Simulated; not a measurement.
Method: DFT PBE, scalar-relativistic, plane waves, PAW. Settings: cutoff 420 eV, Γ-centred meshes spaced at most about 0.3 Å⁻¹, and about 0.25 Å⁻¹ or finer for metals (2π included), Gaussian smearing. No spin polarisation.

All energies are static (0 K, no zero-point motion).

Compare these two cells of Ga2SbP3, each relaxed at this level.

A.

```
CELL_PARAMETERS angstrom
6.24952 0.00000 0.00000
-3.12476 5.41224 0.00000
0.00000 0.00000 3.51998
ATOMIC_POSITIONS crystal
Ga 0.33333 0.66667 0.00000
Ga 0.66667 0.33333 0.00000
Sb 0.00000 0.00000 0.00000
P 0.50000 0.00000 0.50000
P 0.50000 0.50000 0.50000
P 0.00000 0.50000 0.50000
```

B.

```
CELL_PARAMETERS angstrom
3.46678 0.00000 0.00000
0.00000 3.46678 0.00000
0.00000 0.00000 9.06742
ATOMIC_POSITIONS crystal
Ga 0.50000 0.50000 0.83841
Ga 0.50000 0.50000 0.16159
Sb 0.50000 0.50000 0.50000
P 0.00000 0.00000 0.00000
P 0.00000 0.00000 0.72263
P 0.00000 0.00000 0.27737
```

**Question.** Which is lower in energy, and by how much?

**Answer.** B is lower, by 158 meV/atom. A has space group P6/mmm (No. 191), 19.8 Å³/atom and no gap on its mesh; B has space group P4/mmm (No. 123), 18.2 Å³/atom and no gap. Counting P or Sb atoms around Ga (for each partner element, those within 1.25 times its shortest distance or 1.15 times the sum of covalent radii, where it is the nearest in units of that sum or under 1.3), A has Ga 6 and B has Ga 9. The denser one is the lower, and pressure would at first widen the difference. Even the lower one lies +0.34 eV/atom against the reference forms of the elements (uncorrected), so neither is stable at this level. Both come from invented guesses. The lowest form computed isn't among them: it has space group P6_3/mmc (No. 194), 23.0 Å³/atom and lies 92 meV/atom below the best shown.

These runs have no spin–orbit coupling, which can matter for Sb. Cells relaxed within their symmetry can be saddle points. Some types were kept out of the candidates beforehand, so the set may lack a known form.

B's advantage probably comes from better use of the space around Sb and from additional contacts. In A, Ga sits in a trigonal prism of P at reasonable bonding distances, but Sb occupies an oversized cavity with only distant neighbours, and the P atoms are too far apart to bond to one another. B brings Sb closer to both Ga and P and allows stretched, weak P–P contacts. Density itself isn't the explanation, since the lowest form computed is more open than either cell.

The composition has more pnictogen than the 1:1 ratio of a III–V compound, so Ga can't supply enough electrons to close every pnictogen octet without pnictogen–pnictogen bonds. Neither cell forms these at normal length, which fits the missing gaps and the poor energies. Ga–P and Ga–Sb chemistry normally favours directional, tetrahedral bonding, which both cells give up for crowded, high-symmetry surroundings. The ordering therefore ranks two unfavourable packings, and even the lowest form computed remains above the elements.
